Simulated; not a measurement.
An input:

```yaml
crystal:
  lattice:
    - [0.0, 2.5158775227, 2.5158775227]
    - [2.5158775227, 0.0, 2.5158775227]
    - [2.5158775227, 2.5158775227, 0.0]
  atoms:
    - { symbol: Bi, position: [0.0, 0.0, 0.0] }
hamiltonian:
  xc: r2scan
  pseudopotentials:
    kind: paw
    paw:
      Bi: "pseudopotentials/Bi.paw"
basis:
  ecutwfc: 500
  fft_grid_basis: typed
kpoints:
  mp_grid: { grid: [11, 11, 11], shift: [0, 0, 0] }
magnetization:
  spin_polarized: false
scf:
  occupations: { method: fermi_dirac, width: 0.1 }
relax:
  max_steps: 60
  f_tol: 0.01
  cell: {}
```

Terminal output

```
Engine: dft, x86_64-unknown-linux-gnu
Pseudopotentials: kind: paw
Pseudopotential: Bi, paw, valence charge 15, recommended cutoff 500 eV (meta_gga) 
Functional definition: r2SCAN
  parameter k0 = 0.174
  parameter k1 = 0.065
  parameter a1 = 4.9479
  exchange = r2scan_x(k0 = k0, k1 = k1, a1 = a1)
  correlation = r2scan_c
Crystal: 1 atoms, lattice volume = 31.849 Å³
Basis set: ecut = 500 eV, 869 PW (Γ), exchange–correlation on 108×108×108 points (64 copies of the dense FFT grid, shifted against one another)
Bands: 12, of which v1, the nominal top of the filled ones, is band 8 counted from 1 (7 counted from 0)
Symmetry: 48 space group operations
Space group: Fm-3m (ITA 225), of the structure as read, at distance tolerance 3.2e-5 Å
k-points: 56 of 1331
Non-local potential: Bi, projectors of the file, l = 0: 2, l = 1: 2, l = 2: 2, l = 3: 2
PAW form: soft (Blöchl's): semilocal exchange-correlation on the pseudo side does not see the compensation charge
PAW frozen core: Bi, regenerated for the run's functional (the file was generated under x = pbe(κ = 0.804, μ = 0.2195149727645171), c = pbe(β = 0.06672455060314922))
PAW one-centre angular grid: Bi, 590 points (default); XC on 160 Gauss nodes
Initial density: superposition of atomic densities (neutral atoms: chi_scale 0, normalization atom), corrected by the library's trained network
Initial wavefunctions: pseudopotential atomic-orbital guess
Functional: x = r2scan, c = r2scan; τ floored in thin density (d = 2e-4 eV/Å³)
SCF iter   1: F=—  HF=-12410.750805 eV  |F-HF|=—  |Δ(HF+E_count)|=         —  Δρ=3.30e-3  dr2=2.47e-3  dr2_τ=2.47e-4  ethr=1.77e-3  ⟨swp⟩=5.4  Hψ=4071  notcnv=0
SCF iter   2: F=—  HF=-12410.753771 eV  |F-HF|=—  |Δ(HF+E_count)|=   2.97e-3  Δρ=1.69e-3  dr2=8.24e-4  dr2_τ=4.10e-5  ethr=1.65e-5  ⟨swp⟩=2.5  Hψ=1555  notcnv=0  defer=3
SCF iter   3: F=—  HF=-12410.754268 eV  |F-HF|=—  |Δ(HF+E_count)|=   4.98e-4  Δρ=2.36e-4  dr2=2.03e-5  dr2_τ=1.13e-6  ethr=5.49e-6  ⟨swp⟩=2.6  Hψ=1068  notcnv=0  defer=3
SCF iter   4: F=—  HF=-12410.754302 eV  |F-HF|=—  |Δ(HF+E_count)|=   3.41e-5  Δρ=5.19e-5  dr2=1.25e-6  dr2_τ=3.55e-8  ethr=1.35e-7  ⟨swp⟩=2.1  Hψ=825  notcnv=0  defer=3
iter 5 did not close the SCF: its close was put off for the readings that it lacked (scf_convergence_deferred on its scf_iter line)
SCF iter   5: F=-12410.754304 eV  HF=-12410.754303 eV  |F-HF|=3.60e-8  |Δ(HF+E_count)|=   1.27e-6  Δρ=1.35e-5  dr2=3.59e-8  dr2_τ=1.83e-9  ethr=8.30e-9  ⟨swp⟩=2.7  Hψ=981  notcnv=0  defer=3
SCF iter   6: F=-12410.754304 eV  HF=-12410.754304 eV  |F-HF|=6.40e-10  |Δ(HF+E_count)|=   5.16e-8  Δρ=2.67e-6  dr2=1.20e-9  dr2_τ=5.63e-11  ethr=2.40e-10  ⟨swp⟩=2.9  Hψ=2538  notcnv=0
...
SCF iter   3: F=-12410.755451 eV  HF=-12410.755451 eV  |F-HF|=7.66e-9  |Δ(HF+E_count)|=   1.59e-7  Δρ=4.20e-6  dr2=4.55e-9  dr2_τ=8.00e-10  ethr=3.33e-10  ⟨swp⟩=3.3  Hψ=2488  notcnv=0
SCF 3 converged in 3 iterations: F = -12410.755451 eV  dr2 = 4.55e-9
relax step   3: F+E_penalty+E_count = -12410.75545124 eV  Δ(F+E_penalty+E_count) = -3.190e-5 eV  max|allowed force component| = 0.000e0 eV/Å  Δτ_max = 0.0000 Å  P = -0.004 GPa  Ω = 31.397 Å³  energy of the carried Pulay correction = +7.517e-5 eV  (3 SCF iters, dr2 threshold 6.65e-8 eV, accepted)
Initial wavefunctions: pseudopotential atomic-orbital guess (no wavefunctions were taken with the density)
iter 1 solved again at ethr=1.93e-8 eV; its pass at ethr=3.10e-3 eV (dr2=2.90e-6 eV) is discarded
SCF iter   1: F=—  HF=-12410.755355 eV  |F-HF|=—  |Δ(HF+E_count)|=         —  Δρ=1.89e-5  dr2=1.99e-8  dr2_τ=1.08e-7  ethr=1.93e-8  ⟨swp⟩=3.7  Hψ=6246  notcnv=0
SCF iter   2: F=—  HF=-12410.755375 eV  |F-HF|=—  |Δ(HF+E_count)|=   2.02e-5  Δρ=8.91e-6  dr2=3.84e-9  dr2_τ=1.88e-9  ethr=1.32e-10  ⟨swp⟩=2.1  Hψ=1102  notcnv=0
SCF iter   3: F=—  HF=-12410.755375 eV  |F-HF|=—  |Δ(HF+E_count)|=   1.47e-8  Δρ=1.25e-6  dr2=1.06e-10  dr2_τ=6.20e-11  ethr=2.56e-11  ⟨swp⟩=3.0  Hψ=1145  notcnv=0
SCF iter   4: F=-12410.755375 eV  HF=-12410.755375 eV  |F-HF|=2.36e-11  |Δ(HF+E_count)|=  5.04e-10  Δρ=1.84e-7  dr2=3.71e-12  dr2_τ=9.37e-13  ethr=1.00e-12  ⟨swp⟩=6.9  Hψ=2836  notcnv=0
SCF 4 converged in 4 iterations: F = -12410.755375 eV  dr2 = 3.71e-12
relax step   4: F+E_penalty+E_count = -12410.75537537 eV  Δ(F+E_penalty+E_count) = +7.586e-5 eV  max|allowed force component| = 0.000e0 eV/Å  Δτ_max = 0.0000 Å  P = -0.006 GPa  Ω = 31.397 Å³  stress off target by 6.06e-3 GPa  SCF on the basis re-selected at this cell (its energy is not comparable with the rows above)  (4 SCF iters)
basis re-selected at this cell: Δ(F+E_penalty+E_count) = +7.586e-5 eV, ΔP = -0.002 GPa vs the last step (what re-selecting the basis moved, of the pressure what is left beyond the Pulay correction that the steps carried, after the strain that the cell walked since its last selection, with what the two solves' SCF thresholds leave and, on support functions, any second-order correction that the steps lacked; it is no measure of the basis error at this ecutwfc). This SCF's stress stands 6.06e-3 GPa from its target on what of the cell is left free (relax.cell.stress_tol is 5.00e-2 GPa) and its largest allowed force component is 0.00e0 eV/Å (relax.f_tol is 1.00e-2 eV/Å): within both
SCF converged after 4 iterations
Free energy (F): -12410.755375 eV
Harris-Foulkes:  -12410.755375 eV  (|F-HF|=2.36e-11)
Internal energy: -12410.725405 eV  (E = F + TS)
E sigma→0 (E₀):  -12410.740390 eV
Entropy (-TS):   -0.029970 eV (-29.970 meV/atom)
Fermi energy:    11.636521 eV
--- Per-component energies (eV) ---
  E_band       = -94.427620
  E_kinetic    = 300.790909
  E_local      = -1407.278928  (includes V_loc(G=0)·N_el)
  E_nonlocal   = 561.303195
  E_hartree    = 445.922483
  E_xc         = -140.652105
  E_vxc        = -156.370385  (∫ρ·V_xc dr)
  E_paw        = -10688.555733  (= ΣΔE_a)
  E_vpaw       = -295.644749  (= ΣTr[D̂ρ^β])
  E_aug_tail   = -0.000274  (compensation charges beyond the density's cutoff)
  E_vtau       = 10.927621  (kinetic-family band-sum trace: ∫τ·v_τ [+ j·A + Jᵃ·Aᵃ] dr)
  E_ewald      = -1483.130500
  E_core_change = 0.875547  (= ΣΔE_core)
  E_smearing   = -0.029970  (= −TS)
  E_closure    = 0.000000  (closes the sum)
  Σ components = -12410.755375   (vs F -12410.755375, Δ=0.00e0)
--- Forces (eV/Å), atoms counted from 1 ---
  atom   1  Bi    -0.00000000     0.00000000     0.00000000
  max |Σ_I F_I| component: 1.23e-31 eV/Å
--- Stress (GPa, compression-positive) ---
       -0.006058       0.000000       0.000000
        0.000000      -0.006058      -0.000000
        0.000000       0.000000      -0.006058
  P = ⅓ Tr σ = -0.0061 GPa (-0.061 kbar)
--- Relaxed structure (3 steps of the walk, 3 accepted, 1 SCFs on fresh bases) ---
  F+E_penalty+E_count = -12410.75537537 eV   max|allowed force component| = 0.000e0 eV/Å   (the final SCF, on the basis selected at the relaxed cell)
  cell:  # Å, volume = 31.3974 Å³
    - [-1.9107645123358462e-34, 2.503924535569822, 2.503924535569822]
    - [2.503924535569822, 3.184607520559743e-34, 2.503924535569822]
    - [2.503924535569822, 2.503924535569822, -2.0381488131582358e-34]
  atoms:
    - { symbol: Bi, position: [0.0, 0.0, 0.0] }
```

Command:

```sh
dft run input.yaml --threads 1 --pin off --max-ram 3584MiB --backend cpu --events-out ev --progress --plain --runs-dir out
```

On 1 thread of Intel(R) Xeon(R) Platinum 8259CL CPU @ 2.50GHz (Skylake/Cascade Lake) (shared host) this took about 14 s of wall time and 14 s of CPU time.
